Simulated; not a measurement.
## Relaxing rhenium (fcc)

The calculation used an electronic-structure code, DFT, PBE, plane waves (420 eV) with PAW, scalar-relativistic.

k-point mesh 14×14×14, Fermi-Dirac smearing 0.1 eV, no spin polarisation. Cell and atoms relax.

Starting structure:

```yaml
crystal:
  lattice:
    - [0.0, 1.9449117208, 1.9449117208]
    - [1.9449117208, 0.0, 1.9449117208]
    - [1.9449117208, 1.9449117208, 0.0]
  atoms:
    - { symbol: Re, position: [0.0, 0.0, 0.0] }
hamiltonian:
  xc: pbe
  pseudopotentials:
    kind: paw
    paw:
      Re: "pseudopotentials/Re.paw"
basis:
  ecutwfc: 420
  fft_grid_basis: typed
kpoints:
  mp_grid: { grid: [14, 14, 14], shift: [0, 0, 0] }
magnetization:
  spin_polarized: false
scf:
  occupations: { method: fermi_dirac, width: 0.1 }
relax:
  max_steps: 60
  f_tol: 0.01
  cell: {}
```

Question: What cell does the relaxation end in?

Answer: Fm-3m with a = 3.915 Å; 15.01 Å³ per atom against 14.71 at the start (2.0 %).

Question: How much energy does the relaxation gain?

Answer: 6.6 meV per atom.

The PBE relaxation behind this needed 8.7 s of wall time on one thread (processor not recorded). The program was a development build.
